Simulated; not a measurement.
Theory: DFT PBE, scalar-relativistic, plane waves, PAW. Cutoff 420 eV, Γ-centred meshes of about 0.25 Å⁻¹ or finer for metals and 0.3 Å⁻¹ for insulators (2π included), Gaussian smearing. No spin polarisation.

A search over trial structures of Si6C gave this relaxed cell.

```cif
data_structure
_symmetry_space_group_name_H-M 'R-3:H'
_symmetry_Int_Tables_number 148
_cell_length_a 9.6002
_cell_length_b 9.6002
_cell_length_c 8.9138
_cell_angle_alpha 90.000
_cell_angle_beta 90.000
_cell_angle_gamma 120.000
_cell_volume 711.46
loop_
_atom_site_label
_atom_site_type_symbol
_atom_site_symmetry_multiplicity
_atom_site_Wyckoff_symbol
_atom_site_fract_x
_atom_site_fract_y
_atom_site_fract_z
_atom_site_occupancy
Si1 Si 18 f 0.20809 0.16625 0.17900 1
Si2 Si 18 f 0.05772 0.23855 0.55918 1
C1 C 6 c 0.00000 0.00000 0.91089 1
```

Q: Is this structure dynamically stable?

A: As far as tested, yes. The phonons at Γ show no imaginary mode. After random moves of the atoms it relaxes back. Other q points weren't tested. The optical modes at Γ run from 161 to 807 cm⁻¹ without the long-range field that lifts LO modes in polar insulators. Si on its first site is surrounded by 1 C at 2.00 Å and 3 Si at 2.35–2.41 Å; around Si on its second site lie 4 Si at 2.32–2.35 Å; around C lie 1 C at 1.59 Å and 3 Si at 2.00 Å.

Wall-clock times, where recorded: PBE cell relaxation (14 atoms), 30 s on one thread; PBE phonon run, 5 min on 3 threads. They ran on Intel Xeon 6975P-C (Granite Rapids). The times give a sense of scale, and aren't a controlled comparison. The hosts were shared with other jobs. The program was a development build.
